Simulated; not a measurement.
Zincblende BAs, relaxed with r2SCAN. The symmetry is F-43m (No. 216, cubic); a = 4.784 Å in the conventional setting, 13.68 Å³ an atom. Around B lie 4 As at 2.07 Å; around As lie 4 B at 2.07 Å.

The axes x, y and z are those of this cell:
```yaml
crystal:
  lattice:
    - [0.00000, 2.39187, 2.39187]
    - [2.39187, 0.00000, 2.39187]
    - [2.39187, 2.39187, 0.00000]
  atoms:
    - { symbol: B, position: [0.00000, 0.00000, 0.00000] }
    - { symbol: As, position: [0.25000, 0.25000, 0.25000] }
```

Unstrained: PBE gives an indirect gap of 1.188 eV, from Γ to Γ–X (0.80 of the way from Γ); the least direct gap is 3.276 eV at Γ. The r2SCAN gap is indirect, 1.375 eV (Γ to Γ–X (0.80 of the way from Γ)), below the direct gap of 3.437 eV at Γ. The HSE06 gap is indirect, 1.833 eV (Γ to Γ–X (0.80 of the way from Γ)), below the direct gap of 4.112 eV at Γ. Meshes: PBE 10×10×10, r2SCAN 10×10×10, HSE06 6×6×6. Strains are changes of length per length. After each strain the atoms were relaxed again with r2SCAN within the symmetry that the strain leaves, so tilts or polar shifts that break it weren't tested; points keep the names that they have in the unstrained zone. The values are computed, spin-unpolarised, and not measurements.

**Question.** Apply epitaxial -1.61 % in the plane normal to [111], free normal strain +0.35 %. How far does the gap move, against the unstrained cell?

**Answer.** PBE: the gap goes from 1.188 to 1.087 eV (-0.101 eV); the edges go from Γ → Γ–X (0.80) to Γ → Γ–X (0.81); with r2SCAN the top three valence levels at Γ, degenerate before, become 2+1 from the top over 179 meV. r2SCAN: the gap goes from 1.375 to 1.269 eV (-0.106 eV); the edges go from Γ → Γ–X (0.80) to Γ → Γ–X (0.81). HSE06: the gap goes from 1.833 to 1.731 eV (-0.102 eV); the edges go from Γ → Γ–X (0.80) to Γ → Γ–X (0.81). The r2SCAN energy rises by 8.8 meV an atom.

**Question.** Estimate what isotropic +1.54 % on every length does to the gap.

**Answer.** PBE: the gap goes from 1.188 to 1.233 eV (+0.045 eV); the edges go from Γ → Γ–X (0.80) to Γ → Γ–X (0.79). r2SCAN: the gap goes from 1.375 to 1.420 eV (+0.045 eV); the edges go from Γ → Γ–X (0.80) to Γ → Γ–X (0.79). HSE06: the gap goes from 1.833 to 1.876 eV (+0.043 eV); the edges go from Γ → Γ–X (0.80) to Γ → Γ–X (0.79). The r2SCAN energy rises by 12.2 meV an atom.

**Question.** One strain changed the r2SCAN stress by xx +1.66, yy +1.66, zz +6.60 GPa (compression positive) and the gap by -0.362 eV (PBE), -0.384 eV (r2SCAN), -0.379 eV (HSE06). Which kind of strain was it, and roughly how large?

**Answer.** Uniaxial -2.22 % along z, other directions held. The pattern of the stress gives the kind; the size needs the stiffness, so it is an estimate.

Spin-orbit coupling is left out.

Where an edge lies off the special points, it is a point of the mesh or the k point where a search put PBE's edge or least direct gap, reused for the other functionals, whose own edges may lie a little apart.

The meshes of the hybrids are coarse, so their gaps aren't converged to the digits shown.

The splittings at Γ are without spin-orbit coupling, which regroups them where it is of like size or larger.

Wall time of the runs with 2 atoms in the input: PBE single point (4 runs), 1.9 to 5 s each; r2SCAN single point (4 runs), 5.3 to 8 s each; HSE06 single point (4 runs), 53 to 91 s each. They ran on 2 to 4 threads (processor not recorded). Launch command of the longest: `dft run input.yaml --threads 4 --pin off --max-ram 3686MiB --backend cpu --events-out ev --progress --plain --runs-dir out`. Each time covers all that its run computed. The program was a development build.
